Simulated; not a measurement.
Input

```yaml
crystal:
  lattice:
    - [-3.4726193859, 3.4726193859, 3.4726193859]
    - [3.4726193859, -3.4726193859, 3.4726193859]
    - [3.4726193859, 3.4726193859, -3.4726193859]
  atoms:
    - { symbol: Hg, position: [0.0, 0.0, 0.0] }
hamiltonian:
  xc: blyp
  pseudopotentials:
    kind: paw
    paw:
      Hg: "pseudopotentials/Hg.paw"
basis:
  ecutwfc: 420
  fft_grid_basis: typed
kpoints:
  mp_grid: { grid: [8, 8, 8], shift: [0, 0, 0] }
magnetization:
  spin_polarized: false
scf:
  occupations: { method: fermi_dirac, width: 0.1 }
  lower_state_search: "off"
output:
  stress: true
```

and its output:

```
Engine: dft, aarch64-unknown-linux-gnu
Pseudopotentials: kind: paw
Pseudopotential: Hg, paw, valence charge 20, recommended cutoff 420 eV (normal) 
Functional definition: BLYP
  parameter beta = 0.0042
  parameter a = 0.04918
  parameter b = 0.132
  parameter c = 0.2533
  parameter d = 0.349
  exchange = b88_x(beta = beta)
  correlation = lyp_c(a = a, b = b, c = c, d = d)
Crystal: 1 atoms, lattice volume = 167.506 Å³
Basis set: ecut = 420 eV, 3319 PW (Γ), exchange–correlation on 90×90×90 points (8 copies of the dense FFT grid, shifted against one another)
Bands: 14, of which v1, the nominal top of the filled ones, is band 10 counted from 1 (9 counted from 0)
Symmetry: 48 space group operations
Space group: Im-3m (ITA 229), of the structure as read, at distance tolerance 5.5e-5 Å
k-points: 29 of 512
Non-local potential: Hg, projectors of the file, l = 0: 3, l = 1: 2, l = 2: 2, l = 3: 1
PAW form: soft (Blöchl's): semilocal exchange-correlation on the pseudo side does not see the compensation charge
PAW frozen core: Hg, regenerated for the run's functional, and the local potential with it (the file was generated under x = pbe(κ = 0.804, μ = 0.2195149727645171), c = pbe(β = 0.06672455060314922))
PAW one-centre angular grid: Hg, 590 points (default); XC on 64 Gauss nodes
Initial density: superposition of atomic densities (neutral atoms: chi_scale 0, normalization atom), corrected by the library's trained network
Initial wavefunctions: pseudopotential atomic-orbital guess
Functional: x = b88, c = lyp
SCF iter   1: F=—  HF=-13841.180811 eV  |F-HF|=—  |Δ(HF+E_count)|=         —  Δρ=2.12e-3  dr2=1.08e-2  ethr=1.77e-3  ⟨swp⟩=4.8  Hψ=2039  notcnv=0
SCF iter   2: F=—  HF=-13841.177219 eV  |F-HF|=—  |Δ(HF+E_count)|=   3.59e-3  Δρ=4.78e-4  dr2=2.91e-4  ethr=5.40e-5  ⟨swp⟩=2.0  Hψ=813  notcnv=0
SCF iter   3: F=—  HF=-13841.177083 eV  |F-HF|=—  |Δ(HF+E_count)|=   1.36e-4  Δρ=2.05e-4  dr2=5.81e-5  ethr=1.45e-6  ⟨swp⟩=2.7  Hψ=659  notcnv=0
SCF iter   4: F=—  HF=-13841.177092 eV  |F-HF|=—  |Δ(HF+E_count)|=   9.47e-6  Δρ=3.13e-5  dr2=1.22e-6  ethr=2.91e-7  ⟨swp⟩=2.0  Hψ=571  notcnv=0
iter 5 did not close the SCF: its close was put off for the readings that it lacked (scf_convergence_deferred on its scf_iter line)
SCF iter   5: F=-13841.177092 eV  HF=-13841.177092 eV  |F-HF|=1.88e-8  |Δ(HF+E_count)|=   7.79e-8  Δρ=5.11e-6  dr2=2.97e-8  ethr=6.11e-9  ⟨swp⟩=2.4  Hψ=671  notcnv=0
SCF iter   6: F=-13841.177092 eV  HF=-13841.177092 eV  |F-HF|=1.96e-10  |Δ(HF+E_count)|=   3.78e-9  Δρ=1.48e-7  dr2=4.54e-11  ethr=1.49e-10  ⟨swp⟩=2.0  Hψ=1479  notcnv=0
SCF 1 converged in 6 iterations: F = -13841.177092 eV  dr2 = 4.54e-11
SCF converged after 6 iterations
Free energy (F): -13841.177092 eV
Harris-Foulkes:  -13841.177092 eV  (|F-HF|=1.96e-10)
Internal energy: -13841.177092 eV  (E = F + TS)
E sigma→0 (E₀):  -13841.177092 eV
Fermi energy:    -1.488803 eV
--- Per-component energies (eV) ---
  E_band       = -690.803103
  E_kinetic    = 605.009997
  E_local      = -4961.047867  (includes V_loc(G=0)·N_el)
  E_nonlocal   = 69.841534
  E_hartree    = 2147.681355
  E_xc         = -217.190367
  E_vxc        = -257.124675  (∫ρ·V_xc dr)
  E_paw        = -9976.569716  (= ΣΔE_a)
  E_vpaw       = -442.845890  (= ΣTr[D̂ρ^β])
  E_aug_tail   = 0.000891  (compensation charges beyond the density's cutoff)
  E_ewald      = -1509.053129
  E_core_change = 0.150209  (= ΣΔE_core)
  E_smearing   = -0.000000  (= −TS)
  E_closure    = -0.000000  (closes the sum)
  Σ components = -13841.177092   (vs F -13841.177092, Δ=0.00e0)
--- Stress (GPa, compression-positive) ---
        0.030489       0.000000       0.000000
        0.000000       0.030489       0.000000
        0.000000      -0.000000       0.030489
  P = ⅓ Tr σ = 0.0305 GPa (0.305 kbar)
```

Time and hardware: the BLYP equation of state behind this needed 1.3 s of wall time on 2 threads of Arm Neoverse V2. The host was shared, and the program was a development build.
